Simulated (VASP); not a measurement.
A run of VASP 6.6.1 is set up as follows.

File INCAR:

```
SYSTEM = MoSeS
PREC = Accurate
ENCUT = 600
EDIFF = 1E-6
ISMEAR = 0
SIGMA = 0.03
LREAL = .False.
LASPH = .True.
NELM = 150
ALGO = Normal
ISIF = 3
LWAVE = .False.
LCHARG = .False.
ISPIN = 2
MAGMOM = 1 0 0
LORBIT = 11
LMAXMIX = 4
GGA = PE
IBRION = 2
NSW = 90
EDIFFG = -0.01
AMIX = 0.2
BMIX = 1E-4
AMIX_MAG = 0.8
BMIX_MAG = 1E-4
LATTICE_CONSTRAINTS = .TRUE. .TRUE. .FALSE.
```

KPOINTS

```
Automatic mesh
0
Gamma
  12 12 1
  0 0 0
```

File POSCAR:

```
MoSeS
1.0
    3.4394182400      0.0000000000      0.0000000000
   -1.7197091200      2.9786235700      0.0000000000
    0.0000000000      0.0000000000     21.2290008000
Mo S Se
1 1 1
Direct
    0.0000000000      0.0000000000      0.5000000000
    0.3333333300      0.6666666700      0.5760516400
    0.3333333300      0.6666666700      0.4239483600
```

Potentials or basis: VASP PAW PBE potentials, release 64 (Mo_sv, S, Se).

The run is started by

```sh
$ cat potpaw_PBE.64/Mo_sv/POTCAR potpaw_PBE.64/S/POTCAR potpaw_PBE.64/Se/POTCAR > POTCAR
$ mpirun -np 1 vasp_std > vasp.out
```

**Question.** Estimate the relaxed volume.

**Answer.** 64.82 Å³/atom.

**Question.** What does it give for the band gap on the k mesh?

**Answer.** 1.56 eV, indirect (least direct gap 1.57 eV).

Final structure:
```
CELL_PARAMETERS angstrom
3.25236 0.00000 0.00000
-1.62618 2.81662 0.00000
0.00000 0.00000 21.22900
ATOMIC_POSITIONS crystal
Mo 0.00000 0.00000 0.50281
S 0.33333 0.66667 0.57475
Se 0.33333 0.66667 0.42244
```

Run time: the PBE cell relaxation behind this (3 atoms in its input) needed 22 min of wall time on one MPI rank of AMD EPYC 7R13 (Zen 3). The host was shared with other jobs.
